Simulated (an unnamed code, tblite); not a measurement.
## A script for Cs₂SnBr₆ (GFN1-xTB)

These are simulated results from tblite 0.8.0, not measurements. The cell was built from a prototype and was relaxed with r2SCAN in plane waves (unnamed code). It may be hypothetical. All runs are without spin polarisation.

Space group Fm-3m (No. 225), cubic; conventional cell a = 10.990 Å, 36.87 Å³ an atom. Around Cs lie 12 Br at 3.89 Å; around Sn lie 6 Br at 2.63 Å; around Br lie 1 Sn at 2.63 Å and 4 Cs at 3.89 Å.

tblite solves periodic systems at the zone centre alone, so the script builds a cluster of 1×1×1 conventional cells (36 atoms), which folds in a coarse mesh of k points.

The script, run.py:

```python
import json
from ase import Atoms
from ase.build import make_supercell
from ase.units import Bohr, GPa, Hartree
from tblite.interface import Calculator

atoms = Atoms(['Cs', 'Cs', 'Sn', 'Br', 'Br', 'Br', 'Br', 'Br', 'Br'],
              cell=[[0.0, 5.494936, 5.494936], [5.494936, 0.0, 5.494936], [5.494936, 5.494936, 0.0]],
              scaled_positions=[[0.25, 0.25, 0.25], [0.75, 0.75, 0.75], [0.0, 0.0, -0.0], [0.239323, 0.760677, 0.760677], [0.239323, 0.760677, 0.239323], [0.760677, 0.239323, 0.760677], [0.760677, 0.239323, 0.239323], [0.760677, 0.760677, 0.239323], [0.239323, 0.239323, 0.760677]],
              pbc=True)
cluster = make_supercell(atoms, [[-1, 1, 1], [1, -1, 1], [1, 1, -1]])
calc = Calculator('GFN1-xTB', cluster.numbers, cluster.positions / Bohr, lattice=cluster.cell[:] / Bohr, periodic=cluster.pbc)
calc.set('temperature', 0.02 / Hartree)
calc.set('max-iter', 150)
res = calc.singlepoint()
levels = res.get('orbital-energies') * Hartree
nv = round(res.get('orbital-occupations').sum() / 2)
cells = len(cluster) // len(atoms)
out = {'energy_per_cell': res.get('energy') * Hartree / cells, 'homo': levels[nv - 1], 'lumo': levels[nv],
       'stress': (-res.get('virial') * Hartree / cluster.get_volume() / GPa).tolist(), 'charges': res.get('charges')[:len(atoms)].tolist(), 'electrons': 2 * nv / cells}
json.dump(out, open('results.json', 'w'))
for key, value in out.items():
    print(key, value)
```

Command: `python run.py`.

The log:

```
------------------------------------------------------------
  cycle        total energy    energy error   density error
------------------------------------------------------------
      1     -106.9991595969  -1.0687500E+02   3.8608898E-01
      2     -86.36883871468   2.0630321E+01   2.7981507E-01
      3      929.7389079205   1.0161077E+03   1.2798436E+00
      4     -103.0526821388  -1.0327916E+03   1.5476363E-01
      5     -107.6699305580  -4.6172484E+00   2.8549225E-02
      6     -107.6363416554   3.3588903E-02   2.1746056E-02
      7     -107.6398910231  -3.5493677E-03   2.1074961E-02
      8     -107.6860167235  -4.6125700E-02   5.9978130E-03
      9     -107.6857665915   2.5013199E-04   1.0933781E-03
     10     -107.6864898249  -7.2323348E-04   3.5817230E-04
     11     -107.6865207943  -3.0969377E-05   1.6902462E-04
     12     -107.6865386327  -1.7838403E-05   1.3520684E-05
     13     -107.6865376658   9.6693960E-07   3.9316669E-05
     14     -107.6865381760  -5.1017705E-07   2.7200614E-05
     15     -107.6865386454  -4.6944950E-07   3.6385939E-06
------------------------------------------------------------

energy_per_cell -732.5749931770497
homo 25.640020038264726
lumo 26.57142393011272
stress [[-1.9644853052981028, 0.0005954034902940196, 0.000595403490073364], [0.0005954034902940484, -1.9644853053196898, 0.0005954034904629108], [0.000595403490073347, 0.0005954034904628975, -1.96448530532716]]
charges [0.7191496183937084, 0.7109178337550008, 0.10821133107541825, -0.2558441088536084, -0.2558776848843321, -0.25584410884825165, -0.2558776848903129, -0.255844108851783, -0.2558776848884845]
electrons 48.0
```

The cycle table is in hartree for the whole cluster, and the lines after it are in eV (the energy for one cell). The printed stress is in GPa and positive in compression, and the pressure is its mean diagonal.

GFN1-xTB gives a gap of 0.93 eV. On the same cell, plane-wave PBE (unnamed code, 4×4×4 k points and the special points) gives a gap of 1.45 eV and r2SCAN a gap of 1.83 eV; on shared hosts these took about 22 and 46 core-seconds on the 9-atom cell. Spin-orbit coupling, left out in all these runs, can cut or reorder the gap by tenths of an eV, up to about 1 eV with Pb or Bi. xTB was fitted to molecules, so gaps, charges and pressures of solids can be far off, and the gap also depends on the size of the cluster.

The same script was run on cells scaled at fixed shape and fractional coordinates:

```tsv
volume (Å³/atom)	energy (meV/atom)	pressure (GPa, positive in compression)	gap (eV)
32.45	-6.0	1.39	1.21
34.66	-18.7	-0.65	1.06
36.87	0.0	-1.96	0.93
39.08	33.6	-2.85	0.81
41.29	77.4	-3.45	0.71
```

The pressure crosses zero near 34.0 Å³/atom, but the curve is too rough for a fit.

xTB was fitted mostly to molecules, and a small cluster samples few k points, so gaps, pressures and kinks along a curve can be far from a solid's.

Spin-orbit coupling is left out, which matters wherever the heavy atoms make up the band edges.
